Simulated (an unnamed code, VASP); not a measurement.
**Two plane-wave programs on MgGe2**

```
Mg Ge
1.0
     0.00000    3.67088    3.67088
     3.67088    0.00000    3.67088
     3.67088    3.67088    0.00000
Mg Ge
2 4
Direct
  0.50000 0.50000 0.50000
  0.75000 0.75000 0.75000
  0.12500 0.12500 0.12500
  0.62500 0.12500 0.12500
  0.12500 0.12500 0.62500
  0.12500 0.62500 0.12500
```

Change from the starting cell: species swapped into the Be2Ag type (Fd-3m, No. 227).

Alike in both runs: task relaxation of cell and atoms; functional PBE; k mesh 4 × 4 × 4; occupations gaussian, width 0.1 eV; no spin polarisation.

|  | VASP | unnamed code |
| --- | --- | --- |
| version | VASP 6.6.1 | unnamed code |
| potentials or method | VASP PAW PBE potentials, release 64 (Mg, Ge_d) | scalar-relativistic, plane waves, PAW |
| plane-wave cutoff (eV) | 600 | 420 |
| valence electrons in the cell | 60 | 76 |

|  | VASP | unnamed code | unnamed code less VASP |
| --- | --- | --- | --- |
| gap on the k mesh at the Fermi level, each at its own relaxed structure (eV) | none | none | - |
| relaxed volume (Å³/atom) | 21.31 | 21.21 | -0.107 |
| relaxed cell length with the largest relative difference (Å) | 5.655 | 5.646 | -0.0094 |
| energy change over the relaxation (meV/atom) | -237 | -238 | -0.9 |

A gap of «none» marks a metal or a gap that the smearing closes. The two sets of potentials don't hold the same shells in valence.

Caveats: the k mesh is coarse (spacing up to 0.37 Å⁻¹), so the values aren't converged; the volume moved by over 15 %.

How long it took:

- unnamed code: 11 s of wall time on 1 thread of an Intel Xeon Platinum 8488C (Sapphire Rapids), started by `dft run input.yaml --threads 1 --pin off --max-ram 2048MiB --backend cpu --events-out ev --progress --plain --runs-dir out`.

Each time is that of a single run on a host shared with other jobs, which can slow it. The unnamed code's time covers its whole relaxation, of 5 steps. The unnamed code was a development build.
